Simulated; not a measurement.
## NiAs-type BaO

The computed numbers are results of PBEsol, scalar-relativistic (no spin polarisation) in a plane-wave PAW code at 420 eV, Γ-centred 10×10×6 mesh, 0.05 eV Gaussian smearing; PAW files: the program's generated set soft_2.

```
Ba O
1.0
     3.77236    0.00000    0.00000
    -1.88618    3.26696    0.00000
     0.00000    0.00000    6.64395
Ba O
2 2
Direct
  0.00000 0.00000 0.00000
  0.00000 0.00000 0.50000
  0.33333 0.66667 0.25000
  0.66667 0.33333 0.75000
```

This is a trial structure: the heavier alkaline earths' oxides and chalcogenides take the rock-salt structure.

Cell and atoms are those of this level's equilibrium.

Elastic constants come from the stress of slightly strained cells with relaxed atoms, in GPa, Voigt order xx, yy, zz, yz, xz, xy in the Cartesian frame of the vectors above.

```
126.4  53.4  32.4   0.0   0.0   0.0
 53.4 126.4  32.4   0.0   0.0   0.0
 32.4  32.4 184.5   0.0   0.0   0.0
  0.0   0.0   0.0  14.9   0.0   0.0
  0.0   0.0   0.0   0.0  14.9   0.0
  0.0   0.0   0.0   0.0   0.0  36.5
```

**Question.** Work out the Voigt, Reuss and Hill moduli.

**Answer.** Voigt: K = (C11 + C22 + C33 + 2(C12 + C13 + C23))/9 = 75 GPa, G = (C11 + C22 + C33 − C12 − C13 − C23 + 3(C44 + C55 + C66))/15 = 35 GPa. Reuss, from the compliances S = C⁻¹: K = 74 GPa, G = 25 GPa. Hill means: K = 74 GPa, G = 30 GPa.

**Question.** And Young's modulus, Poisson's ratio, Pugh's ratio and the anisotropy?

**Answer.** E = 9KG/(3K + G) = 78 GPa, ν = (3K − 2G)/(6K + 2G) = 0.32, K/G = 2.52 (over the 1.75 that Pugh's rule, made for metals, takes as the line between brittle and ductile), universal anisotropy index 5G_V/G_R + K_V/K_R − 6 = 2.0. The eigenvalues of C are 14.9, 14.9, 36, 73, 136, 228 GPa, all positive.

**Question.** What sound velocities and Debye temperature follow for a polycrystal?

**Answer.** With a density of 6.219 g/cm³ (mean mass 76.7 u, 20.47 Å³/atom), K = 74.5 and G = 29.57 GPa from the unrounded constants, v_l = √((K + 4G/3)/ρ) = 4280 m/s and v_t = √(G/ρ) = 2180 m/s. The mean [(1/v_l³ + 2/v_t³)/3]^(−1/3) is 2440 m/s, and θ_D = (ħ/k_B)(6π²/V)^(1/3) v_m ≈ 270 K, with V the volume an atom. This is the low-temperature, elastic estimate.

The equation of state, an independent route, gives B0 = 74 GPa; its match is the Reuss value, 74 GPa, which holds for uniform pressure.

 Scalar-relativistic only: spin–orbit splittings of the heavy atoms' levels are missing.

Wall times with 4 atoms in the input, where recorded: PBEsol fixed-volume relaxation (4 runs), 12 to 13 s each; PBEsol single point, 14 s; PBEsol elastic-constant run, 86 s. They ran on 4 threads (processor not recorded). Each time covers all that its run computed. The program was a development build.
